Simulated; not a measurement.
Theory: DFT PBE, scalar-relativistic, plane waves, PAW. Settings: cutoff 420 eV, Γ-centred meshes spaced at most about 0.3 Å⁻¹, and about 0.25 Å⁻¹ or finer for metals (2π included), Gaussian smearing. No spin polarisation.

Temperature and zero-point effects are left out.

Compare these two cells of Sc₂GaSbAs₂, each relaxed at this level.

A.

```cif
data_structure
_symmetry_space_group_name_H-M 'I4/mmm'
_symmetry_Int_Tables_number 139
_cell_length_a 5.2525
_cell_length_b 5.2525
_cell_length_c 11.1729
_cell_angle_alpha 90.000
_cell_angle_beta 90.000
_cell_angle_gamma 90.000
_cell_volume 308.25
loop_
_atom_site_label
_atom_site_type_symbol
_atom_site_symmetry_multiplicity
_atom_site_Wyckoff_symbol
_atom_site_fract_x
_atom_site_fract_y
_atom_site_fract_z
_atom_site_occupancy
Sc1 Sc 4 d 0.00000 0.50000 0.25000 1
Ga1 Ga 2 a 0.00000 0.00000 0.00000 1
Sb1 Sb 2 b 0.50000 0.50000 0.00000 1
As1 As 4 e 0.00000 0.00000 0.22594 1
```

B.

```cif
data_structure
_symmetry_space_group_name_H-M 'P-4m2'
_symmetry_Int_Tables_number 115
_cell_length_a 3.9584
_cell_length_b 3.9584
_cell_length_c 8.0515
_cell_angle_alpha 90.000
_cell_angle_beta 90.000
_cell_angle_gamma 90.000
_cell_volume 126.16
loop_
_atom_site_label
_atom_site_type_symbol
_atom_site_symmetry_multiplicity
_atom_site_Wyckoff_symbol
_atom_site_fract_x
_atom_site_fract_y
_atom_site_fract_z
_atom_site_occupancy
Sc1 Sc 2 g 0.50000 0.00000 0.32341 1
Ga1 Ga 1 a 0.00000 0.00000 0.00000 1
Sb1 Sb 1 b 0.50000 0.50000 0.00000 1
As1 As 2 g 0.50000 0.00000 0.66348 1
```

Question: Which is lower in energy, and by how much?

Answer: B is lower, by 208 meV/atom. A has space group I4/mmm (No. 139), 25.7 Å³/atom and no gap on its mesh; B has space group P-4m2 (No. 115), 21.0 Å³/atom and no gap. Counting As or Sb atoms around Ga and Sc (for each partner element, those within 1.25 times its shortest distance or 1.15 times the sum of covalent radii, where it is the nearest in units of that sum or under 1.3; a plus sign parts groups by distance over the sum of covalent radii), A has Sc 4+4, Ga 2 and B has Sc 7, Ga 4. The denser one is the lower, and pressure would at first widen the difference. Both come from invented guesses.

These runs have no spin–orbit coupling, which can matter for Sb. Cells relaxed within their symmetry can be saddle points.
